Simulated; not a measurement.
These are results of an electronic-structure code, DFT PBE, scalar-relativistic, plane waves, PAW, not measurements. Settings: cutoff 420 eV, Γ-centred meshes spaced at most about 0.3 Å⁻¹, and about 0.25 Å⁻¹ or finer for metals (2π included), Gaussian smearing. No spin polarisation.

Temperature and zero-point effects are left out.

Question: Which of these relaxed structures of GaB2As2 is the lowest in energy?
1.

```cif
data_structure
_symmetry_space_group_name_H-M 'P-3m1'
_symmetry_Int_Tables_number 164
_cell_length_a 3.3656
_cell_length_b 3.3656
_cell_length_c 9.1171
_cell_angle_alpha 90.000
_cell_angle_beta 90.000
_cell_angle_gamma 120.000
_cell_volume 89.43
loop_
_atom_site_label
_atom_site_type_symbol
_atom_site_symmetry_multiplicity
_atom_site_Wyckoff_symbol
_atom_site_fract_x
_atom_site_fract_y
_atom_site_fract_z
_atom_site_occupancy
Ga1 Ga 1 a 0.00000 0.00000 0.00000 1
B1 B 2 d 0.66667 0.33333 0.24631 1
As1 As 2 d 0.66667 0.33333 0.69806 1
```

2.

```cif
data_structure
_symmetry_space_group_name_H-M 'P4/mmm'
_symmetry_Int_Tables_number 123
_cell_length_a 4.1705
_cell_length_b 4.1705
_cell_length_c 4.5399
_cell_angle_alpha 90.000
_cell_angle_beta 90.000
_cell_angle_gamma 90.000
_cell_volume 78.96
loop_
_atom_site_label
_atom_site_type_symbol
_atom_site_symmetry_multiplicity
_atom_site_Wyckoff_symbol
_atom_site_fract_x
_atom_site_fract_y
_atom_site_fract_z
_atom_site_occupancy
Ga1 Ga 1 b 0.00000 0.00000 0.50000 1
B1 B 2 e 0.00000 0.50000 0.50000 1
As1 As 2 f 0.00000 0.50000 0.00000 1
```

3.

```cif
data_structure
_symmetry_space_group_name_H-M 'I4/mmm'
_symmetry_Int_Tables_number 139
_cell_length_a 4.2605
_cell_length_b 4.2605
_cell_length_c 7.6794
_cell_angle_alpha 90.000
_cell_angle_beta 90.000
_cell_angle_gamma 90.000
_cell_volume 139.40
loop_
_atom_site_label
_atom_site_type_symbol
_atom_site_symmetry_multiplicity
_atom_site_Wyckoff_symbol
_atom_site_fract_x
_atom_site_fract_y
_atom_site_fract_z
_atom_site_occupancy
Ga1 Ga 2 a 0.00000 0.00000 0.00000 1
B1 B 4 e 0.00000 0.00000 0.38613 1
As1 As 4 d 0.00000 0.50000 0.25000 1
```

Answer: 1. The next of these, cell 3, lies 271 meV/atom higher. Forms: cell 1 P-3m1; cell 3 I4/mmm; cell 2 P4/mmm. Cell 3 holds B–B pairs (shortest 1.75 Å) (bonds between like non-metal atoms; other contacts aren't counted). All come from invented guesses. Even the lowest of the cells shown lies +0.37 eV/atom against the elements.

Weakly bound directions are ill-defined at this level, which has no dispersion term (P-3m1), and this can change margins and order among such cells. In P-3m1, I4/mmm, P4/mmm an odd number of electrons in the primitive cell allows no gap without spin; a larger cell or a magnetic state could open one. Cells relaxed within their symmetry can be saddle points. Some types were kept out of the candidates beforehand, so the set may lack a known form.
